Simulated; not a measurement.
## TiRu4: competing structures

Level of theory: DFT PBE, scalar-relativistic, plane waves, PAW. All cells share a 420 eV cutoff and Γ-centred k meshes spaced at most about 0.3 Å⁻¹ (about 0.25 or finer for metals, 2π included). No spin polarisation.

Energies over the elements count from the elements' standard structures at the same level, with no fitted energy shifts.

These are static total energies at zero pressure. Only the structures computed here compete, so a lower one can exist.

Invented guesses were relaxed alike, and ends that match in structure were merged. ΔE counts from the first row. Coordination counts all near atoms (those within 1.25 times the shortest distance at each site). The ends were matched against large subsets of the Crystallography Open Database and the Materials Project, so a missing match doesn't prove that a structure is unreported.

```
#                         reached from  type and space group  atoms  Å³/atom  coordination  ΔE (meV/atom)  gap on mesh (eV)  in databases
1  a cell proposed by chemical analogy       P2_1/m (No. 11)     10     14.2  Ti 12, Ru 12              0              0.00      no match
2  a cell proposed by chemical analogy         I4/m (No. 87)      5     14.3  Ti 12, Ru 12             25              0.00      no match
3  a cell proposed by chemical analogy       P-3m1 (No. 164)      5     14.3  Ti 12, Ru 12            104              0.00      no match
```

The lowest: Space group P2_1/m (No. 11), monoclinic, a = 4.772 Å, b = 4.349 Å, c = 7.228 Å, β = 108.7°. Ti is surrounded by 12 Ru at 2.67–2.81 Å; around Ru on its first site lie 9 Ru at 2.67–2.76 Å and 3 Ti at 2.72–2.75 Å; Ru on its second site is surrounded by 8 Ru at 2.65–2.83 Å and 4 Ti at 2.71–2.81 Å; Ru on its third site has 9 Ru at 2.66–2.83 Å and 3 Ti at 2.67–2.78 Å; Ru on its fourth site has 10 Ru at 2.66–2.80 Å and 2 Ti at 2.73–2.80 Å. Its energy over the elements is −0.14 eV/atom. It lies below the elements, which doesn't yet make it stable against other compounds or structures. An observed structure of this formula, if there is one, may be missing.

```
CELL_PARAMETERS angstrom
4.77156 0.00000 0.00000
0.00000 4.34934 0.00000
-2.44921 0.00000 6.84454
ATOMIC_POSITIONS crystal
Ti 0.24895 0.75000 0.19902
Ti 0.75105 0.25000 0.80098
Ru 0.53660 0.25000 0.39914
Ru 0.46340 0.75000 0.60086
Ru 0.34524 0.25000 0.00553
Ru 0.07021 0.75000 0.79305
Ru 0.13762 0.25000 0.59604
Ru 0.92979 0.25000 0.20695
Ru 0.86238 0.75000 0.40396
Ru 0.65476 0.75000 0.99447
```

The second: Space group I4/m (No. 87), tetragonal, a = 6.112 Å, c = 3.821 Å. Ti has 12 Ru at 2.73–2.75 Å; around Ru lie 9 Ru at 2.61–2.80 Å and 3 Ti at 2.73–2.75 Å. Counting all near atoms, the first and the second both have Ti 12, Ru 12. Cells relaxed within their symmetry can be saddle points.

```
Ti Ru
1.0
    -3.05621    3.05621    1.91074
     3.05621   -3.05621    1.91074
     3.05621    3.05621   -1.91074
Ti Ru
1 4
Direct
  0.00000 0.00000 0.00000
  0.80896 0.59604 0.40500
  0.59604 0.19104 0.78707
  0.40396 0.80896 0.21293
  0.19104 0.40396 0.59500
```

Some types were kept out of the candidates beforehand, so the set may lack a known form.
